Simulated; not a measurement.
## Strain and the gap of PbI₂ (CdI2 type)

PbI₂ (CdI2 type), relaxed with r2SCAN+rVV10. Space group P-3m1 (No. 164), trigonal; conventional cell a = 4.564 Å, c = 7.048 Å, 42.38 Å³ an atom. Pb has 6 I at 3.24 Å; I has 3 Pb at 3.24 Å.

The axes x, y and z are those of this cell:
```
CELL_PARAMETERS angstrom
4.56408 0.00000 0.00000
-2.28204 3.95261 0.00000
0.00000 0.00000 7.04751
ATOMIC_POSITIONS crystal
Pb 0.00000 0.00000 0.00000
I 0.33333 0.66667 0.26671
I 0.66667 0.33333 0.73329
```

Unstrained: The PBE gap is direct at A: 2.231 eV. The r2SCAN gap is direct at A: 2.626 eV. The HSE06 gap is direct at A: 2.934 eV. Meshes: PBE 6×6×4, r2SCAN 6×6×4, HSE06 6×6×4. Strains are changes of length per length, and xy shears are angles. After each strain the atoms were relaxed again with r2SCAN+rVV10 within the symmetry that the strain leaves, so tilts or polar shifts that break it weren't tested; points keep the names that they have in the unstrained zone. Spin-unpolarised throughout; all numbers are computed.

Changes of the least gap in eV (an overlap counts as a negative gap):
```json
{"strain": "uniaxial -1.0 % along x", "volume change (%)": "-1.0", "space group": "C2/m", "PBE": "-0.011", "r2SCAN": "-0.009", "HSE06": "-0.016"}
{"strain": "xy shear, engineering strain (angle) -5.0 %", "volume change (%)": "-0.1", "space group": "P-1", "PBE": "-0.038", "r2SCAN": "-0.046", "HSE06": "-0.041"}
{"strain": "uniaxial +4.0 % along z", "volume change (%)": "+4.0", "space group": "P-3m1", "PBE": "+0.130", "r2SCAN": "+0.136", "HSE06": "+0.138"}
{"strain": "isotropic +3.0 % on every length", "volume change (%)": "+9.3", "space group": "P-3m1", "PBE": "+0.052", "r2SCAN": "+0.044", "HSE06": "+0.073"}
{"strain": "isotropic +1.0 % on every length", "volume change (%)": "+3.0", "space group": "P-3m1", "PBE": "+0.049", "r2SCAN": "+0.047", "HSE06": "+0.061"}
```

Uniaxial -1.0 % along x, other directions held. HSE06: the gap goes from 2.934 to 2.918 eV (-0.016 eV). Stress change with PBE, compression positive: xx +0.29, yy +0.10, zz +0.11, yz -0.04 GPa.

Xy shear, engineering strain (angle) -5.0 %. HSE06: the gap goes from 2.934 to 2.893 eV (-0.041 eV). Stress change with PBE, compression positive: xx +0.02, yy +0.05, zz +0.05, xy +0.44, xz -0.16 GPa.

Uniaxial +4.0 % along z, other directions held. HSE06: the gap goes from 2.934 to 3.072 eV (+0.138 eV). Stress change with PBE, compression positive: xx -0.31, yy -0.31, zz -0.57 GPa.

Isotropic +3.0 % on every length. HSE06: the gap goes from 2.934 to 3.007 eV (+0.073 eV); it turns from direct (A) to indirect (H → A). Stress change with PBE, compression positive: xx -1.16, yy -1.16, zz -0.78 GPa.

Isotropic +1.0 % on every length. HSE06: the gap goes from 2.934 to 2.995 eV (+0.061 eV). Stress change with PBE, compression positive: xx -0.45, yy -0.45, zz -0.34 GPa. For HSE06, dE_g/d ln V = 2.0 eV over this step.

Spin-orbit coupling is left out; in compounds of Pb, Bi, Tl or Hg it can lower a gap by up to about 1 eV, split its edges or invert the bands.

Wall times with 3 atoms in the input: PBE single point (6 runs), 1.6 to 3.9 s each; r2SCAN single point (6 runs), 3.4 to 8.3 s each; HSE06 single point (6 runs), 1.7 to 4.8 min each. They ran on 4 threads of Arm Neoverse V2. Launch command: `dft run input.yaml --threads 4 --pin off --max-ram 4608MiB --backend cpu --events-out ev --progress --plain --runs-dir out`. This isn't a like-for-like benchmark. The hosts were shared, so the times are rough. The program was a development build.
